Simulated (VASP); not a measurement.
Write the native input for VASP 6.6.1 that does the following.

| Item | Value |
| --- | --- |
| Task | relaxation of cell and atoms |
| Functional | PBE |
| Potentials or basis | VASP PAW PBE potentials, release 64 (Ti_sv, O) |
| Cutoff | 600 eV |
| k mesh | 6 × 6 × 6 |
| Occupations | gaussian, width 0.1 eV |
| Spin | collinear spin, typed start |
| Starting moments | [1.0, 0.0] μB |
| Dipole correction | no |
| Further INCAR settings | ALGO = Normal; EDIFF = 1e-07; IBRION = 2; EDIFFG = -0.04; NSW = 90; ISIF = 3 |

The structure of TiO lies in POSCAR:

```
TiO
1.0
    2.6916100800      0.0000000000      0.0000000000
    0.0000000000      2.6916100800      0.0000000000
    0.0000000000      0.0000000000      3.2577885900
Ti O
1 1
Direct
    0.0000000000      0.0000000000      0.0000000000
    0.0000000000      0.0000000000      0.5000000000
```

The cell was built by a generator and needn't be a form met in nature.

The cell isn't the ideal one: random cell by space group and Wyckoff sites (P4/mmm, No. 123).

These files were run (other wordings do the same):

INCAR

```
SYSTEM = TiO
ALGO = Normal
EDIFF = 1E-7
EDIFFG = -0.04
ENCUT = 600
GGA = PE
IBRION = 2
ISIF = 3
ISMEAR = 0
ISPIN = 2
LASPH = .True.
LCHARG = .False.
LMAXMIX = 4
LORBIT = 11
LREAL = .False.
LWAVE = .False.
MAGMOM = 1 0
NELM = 150
NSW = 90
PREC = Accurate
SIGMA = 0.1
```

KPOINTS

```
k-points
0
Gamma
  6 6 6
  0 0 0
```

Potentials or basis: VASP PAW PBE potentials, release 64 (Ti_sv, O).

The run is started by

```sh
$ cat potpaw_PBE.64/Ti_sv/POTCAR potpaw_PBE.64/O/POTCAR > POTCAR
$ mpirun -np 1 vasp_std > vasp.out
```

It gave:

```json
{
  "Relaxed volume": "16.49 Å³/atom",
  "Relaxed cell": "a = 2.992 Å, b = 2.992 Å, c = 3.684 Å, α = 90.00°, β = 90.00°, γ = 90.00°",
  "Space group after relaxing (to 0.05 Å)": "P4/mmm (No. 123)",
  "Energy gained by relaxing": "1067.2 meV/atom",
  "Ionic steps": "10",
  "Pressure after relaxing": "0.0 GPa",
  "Band gap on the k mesh": "none (metal or under the smearing width)",
  "Net moment": "0.00 μB per cell",
  "Valence electrons inside the program's atomic spheres": "Ti 10.28; O 5.04"
}
```

Caveat: the k mesh is coarse (spacing up to 0.39 Å⁻¹), so the values aren't converged; the volume moved by over 15 % at a fixed basis, so the end points are rough; semilocal functionals often make such compounds metallic where correlation or magnetic order opens a gap, which also shifts bond lengths.

It took 3.6 min on 1 thread of Intel(R) Xeon(R) 6975P-C (Granite Rapids), on a shared host, peak memory 0.19 GiB.
